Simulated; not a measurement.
# Cadmium, hcp under LDA: convergence with the Fermi-Dirac smearing

A convergence test of the Fermi-Dirac smearing width. The geometry was relaxed under LDA beforehand and stays fixed; 6 values are run, from 0.01 to 1.0 eV. Wanted are the values from which on the energy stays within 10 and 1 meV/atom, and the pressure within 0.5 GPa, of the narrowest run. Within the series other settings stay, but some runs also write fields, which adds to their time. Spin polarisation is left out.

Method: DFT LDA, plane waves with PAW, scalar-relativistic.

## 1. The system as given

It takes space group P6_3/mmc (No. 194, hexagonal). Conventional cell: a = 2.882 Å, b = 2.882 Å, c = 5.638 Å, α = 90.00°, β = 90.00°, γ = 120.00°. Cd (site symmetry -6m2) has 12 Cd at 2.88 to 3.27 Å as nearest neighbours.

Structure file:

```cif
data_structure
_symmetry_space_group_name_H-M 'P 1'
_symmetry_Int_Tables_number 1
_cell_length_a 2.8819
_cell_length_b 2.8819
_cell_length_c 5.6384
_cell_angle_alpha 90.000
_cell_angle_beta 90.000
_cell_angle_gamma 120.000
_cell_volume 40.55
loop_
_atom_site_label
_atom_site_type_symbol
_atom_site_fract_x
_atom_site_fract_y
_atom_site_fract_z
_atom_site_occupancy
Cd1 Cd 0.33333 0.66667 0.25000 1
Cd2 Cd 0.66667 0.33333 0.75000 1
```

## 2. Width 0.01 eV

The run at 0.01 eV.

File input.yaml:

```yaml
crystal:
  lattice:
    - [2.8818641727, 0.0, 0.0]
    - [-1.4409320863, 2.4957675838, 0.0]
    - [0.0, 0.0, 5.6383707528]
  atoms:
    - { symbol: Cd, position: [0.3333333333, 0.6666666667, 0.25] }
    - { symbol: Cd, position: [0.6666666667, 0.3333333333, 0.75] }
hamiltonian:
  xc: lda
  pseudopotentials:
    kind: paw
    paw:
      Cd: "pseudopotentials/Cd.paw"
basis:
  ecutwfc: 420
  fft_grid_basis: typed
kpoints:
  mp_grid: { grid: [13, 13, 6], shift: [0, 0, 0] }
magnetization:
  spin_polarized: false
scf:
  occupations: { method: fermi_dirac, width: 0.01 }
  lower_state_search: "off"
output:
  stress: true
```

Run with:

```bash
> dft run input.yaml --threads 2 --pin off --max-ram 5120MiB --backend cpu --events-out ev --progress --plain --runs-dir out
```

## 3. Width 0.03 eV

The run at 0.03 eV.

Edit input.yaml of step 2 so:

```diff
@@ -22,3 +22,3 @@
 scf:
-  occupations: { method: fermi_dirac, width: 0.01 }
+  occupations: { method: fermi_dirac, width: 0.03 }
   lower_state_search: "off"
```

## 4. Width 0.2 eV

The run at 0.2 eV.

Edit input.yaml of step 3 so:

```diff
@@ -22,3 +22,3 @@
 scf:
-  occupations: { method: fermi_dirac, width: 0.03 }
+  occupations: { method: fermi_dirac, width: 0.2 }
   lower_state_search: "off"
@@ -26 +26,5 @@
   stress: true
+  write_density: true
+  write_potential: true
+  elf: true
+  volumetric_format: npy
```

## 5. Width 0.3 eV

The run at 0.3 eV.

Edit input.yaml of step 4 so:

```diff
@@ -22,3 +22,3 @@
 scf:
-  occupations: { method: fermi_dirac, width: 0.2 }
+  occupations: { method: fermi_dirac, width: 0.3 }
   lower_state_search: "off"
@@ -26,5 +26 @@
   stress: true
-  write_density: true
-  write_potential: true
-  elf: true
-  volumetric_format: npy
```

## 6. Width 0.6 eV

The run at 0.6 eV.

Edit input.yaml of step 5 so:

```diff
@@ -22,3 +22,3 @@
 scf:
-  occupations: { method: fermi_dirac, width: 0.3 }
+  occupations: { method: fermi_dirac, width: 0.6 }
   lower_state_search: "off"
```

## 7. Width 1.0 eV

The run at 1.0 eV.

Edit input.yaml of step 6 so:

```diff
@@ -22,3 +22,3 @@
 scf:
-  occupations: { method: fermi_dirac, width: 0.6 }
+  occupations: { method: fermi_dirac, width: 1.0 }
   lower_state_search: "off"
```

(Steps that only read results are left out.)

Before running it: what results should come out?

The runs gave:

| quantity | value |
| --- | --- |
| E(σ → 0) stays within 10 meV/atom of 0.01 eV | up to 0.3 eV |
| E(σ → 0) stays within 1 meV/atom | up to 0.03 eV |
| pressure stays within 0.5 GPa | up to 0.3 eV |
| pressure at 0.01 eV | 0.05 GPa |
| energy of a separate run on a finer mesh (21×21×9) | +1.9 meV/atom from 0.01 eV |

What this shows: At 1.0 eV the energy differs by +36.3 meV/atom and the pressure by +4.3 GPa. Over the range F shifts by -498.4 meV/atom, while E(σ → 0) shifts by +36.3. In theory F falls as the square of the width under this scheme, but here the ratio is not steady: the mesh at narrow widths, or a density of states that varies over the wide ones, can both cause that. The mesh (13×13×6) is fixed, so the narrowest widths carry a k-point error of their own. The yardstick itself is unsettled by 1.9 meV/atom against the finer mesh, so the thresholds above hold only within this series, and wider smearing, which averages over more states, can land nearer the fine-mesh value than the narrowest does. The cell taken over is 6 % smaller than the measured one (21.59 Å³/atom, COD).

Run times: 7 timed runs behind this (inputs of 2 atoms) took 2 to 9.7 s of wall time each (median 2.4 s), on 2 threads of Intel Xeon Platinum 8375C (Ice Lake). The hosts were shared, so the times are rough. The program was a development build.
